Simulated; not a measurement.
From formation energies to a reaction energy: AlIn2As3

Method: DFT PBE, scalar-relativistic, plane waves, PAW. Settings: cutoff 420 eV, Γ-centred meshes spaced at most about 0.3 Å⁻¹, and about 0.25 Å⁻¹ or finer for metals (2π included), Gaussian smearing. No spin polarisation.

Formation energies are uncorrected and refer to the elements' standard structures at the same level.

Temperature and zero-point effects are left out. The k mesh leaves some 4 meV/atom of noise in the energy of each metallic cell. The reference form of As is held partly by dispersion forces, which this level lacks.

A trial structure of AlIn2As3 (reached from: Al and In ordered on zinc blende sites; relaxed: space group P3m1 (No. 156), a = 4.263 Å, c = 10.463 Å) has a formation energy of -0.300 eV/atom. At its composition the lowest mixture among the elements and 3 reference phases computed alike (others may be missing) consists of these:

```tsv
phase	source	ΔE_f (eV/atom)
AlAs (F-43m)	COD	-0.487
InAs (F-43m)	COD	-0.244
```

**Question.** Write the balanced decomposition and find its energy per atom, per formula unit and per mole of formula units.

**Answer.** Balancing Al, In and As gives AlIn2As3 → AlAs + 2 InAs. The left side holds 6 atoms, and the products take 2/6 (AlAs) and 4/6 (InAs) of them. The mixture therefore lies at 2/6 × (-0.487) + 4/6 × (-0.244) = -0.325 eV/atom. The reaction energy is -0.325 − (-0.300) = -0.025 eV/atom. Times 6 atoms that is -0.150 eV per AlIn2As3, and times 96.485 it is -14 kJ per mole of AlIn2As3. Decomposition is downhill, so the trial structure is unstable against this mixture. A margin this small is within the errors of the functional.
